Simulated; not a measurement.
Consider a crystal of TaF3 in space group P6/mmm (No. 191), with Ta on 1b; F on 3g.

Theory: DFT PBE, scalar-relativistic, plane waves, PAW. Cutoff 420 eV, Γ-centred mesh, Gaussian smearing, no spin polarisation.

Formation energies are uncorrected and refer to the elements' standard structures at the same level (F₂ as a molecule).

Question: Which cell and coordinates does it relax to?

Answer:

Space group P6/mmm (No. 191). a = 4.332 Å, b = 4.332 Å, c = 2.911 Å, α = 90.00°, β = 90.00°, γ = 120.00°
| atom | site | symmetry | x | y | z |
| --- | --- | --- | --- | --- | --- |
| Ta | 1b | 6/mmm | 0.0000 | 0.0000 | 0.5000 |
| F | 3g | mmm | 0.5000 | 0.0000 | 0.5000 |

Around Ta lie 6 F at 2.17 Å and 2 Ta at 2.91 Å; F is surrounded by 2 Ta at 2.17 Å and 4 F at 2.17 Å. Another local minimum with the same sites may exist.

Question: And its energy and gap?

Answer: The formation energy is −1.95 eV/atom. The gap on the 12×12×16 mesh of the 4-atom cell is 0 eV (a metal).

The last run used Gaussian smearing of 0.10 eV. These runs have no spin–orbit coupling, which can matter for Ta. A structure relaxed within its symmetry needn't be a true minimum. Another cell of TaF3 relaxed alike but with spin, in R-3m, lies 0.48 eV/atom lower, so this cell isn't the stable form at this level.

Wall-clock times with 4 atoms in the input, where recorded: PBE single point (3 runs), 0.85 to 2.9 s each; PBE cell relaxation (4 runs), 6.6 to 92 s each. They ran on one thread of Intel Xeon 6975P-C (Granite Rapids). Each time covers all that its run computed. The hosts were shared, and the program was a development build.
